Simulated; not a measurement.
## Relaxing TlBr3

Level of theory: DFT PBE, scalar-relativistic, plane waves, PAW. Cutoff 420 eV, Γ-centred k mesh, Gaussian smearing, no spin polarisation in the final step.

The start puts TlBr3 on the BiF3 (D0_3) structure type (Fm-3m, No. 225), with Tl in place of Bi, Br in place of F, at a guessed volume.

```
Tl Br
1.0
     0.00000    4.65449    4.65449
     4.65449    0.00000    4.65449
     4.65449    4.65449    0.00000
Tl Br
1 3
Direct
  0.00000 0.00000 0.00000
  0.50000 0.50000 0.50000
  0.25000 0.25000 0.25000
  0.75000 0.75000 0.75000
```

Steps on the 10×10×10 mesh (4 atoms). 8 of 8 steps are shown, and the free energy counts from the last. Trial steps that were taken back and renewals of the plane-wave basis can be among the rows.

```csv
step,ΔF (meV/atom),V (Å³/atom),P (GPa)
1,246.6,50.42,-2.14
2,201.5,47.16,-2.26
3,104.0,40.45,-2.31
4,24.9,34.41,-1.66
5,2.0,29.01,0.84
6,-0.5,30.63,-0.24
7,-0.8,30.23,-0.01
8,0.0,30.23,-0.03
```

A final relaxation ran on a 10×10×10 mesh. The relaxed crystal, Fm-3m (No. 225):

```cif
data_structure
_symmetry_space_group_name_H-M 'Fm-3m'
_symmetry_Int_Tables_number 225
_cell_length_a 7.8498
_cell_length_b 7.8498
_cell_length_c 7.8498
_cell_angle_alpha 90.000
_cell_angle_beta 90.000
_cell_angle_gamma 90.000
_cell_volume 483.70
loop_
_atom_site_label
_atom_site_type_symbol
_atom_site_symmetry_multiplicity
_atom_site_Wyckoff_symbol
_atom_site_fract_x
_atom_site_fract_y
_atom_site_fract_z
_atom_site_occupancy
Tl1 Tl 4 a 0.00000 0.00000 0.00000 1
Br1 Br 4 b 0.50000 0.00000 0.00000 1
Br2 Br 8 c 0.25000 0.75000 0.75000 1
```

| Item | Value |
| --- | --- |
| Volume per atom | 30.23 Å³ |
| Density | 6.10 g/cm³ |
| Energy over the elements | -0.07 eV/atom |
| Gap on the 10×10×10 mesh | 0 eV (a metal) |

Energies over the elements count from the elements' standard structures at the same level, with no empirical corrections.

The final run used a 10×10×10 mesh on its 4-atom cell and 0.10 eV smearing. The k mesh leaves about 4 meV/atom of noise in metals. Spin–orbit coupling is left out.

A structure relaxed within its symmetry needn't be a true minimum.

Cost: 3 runs of about 0.46 core-minutes in all, on AMD EPYC 9R45 (Zen 5) (shared hosts).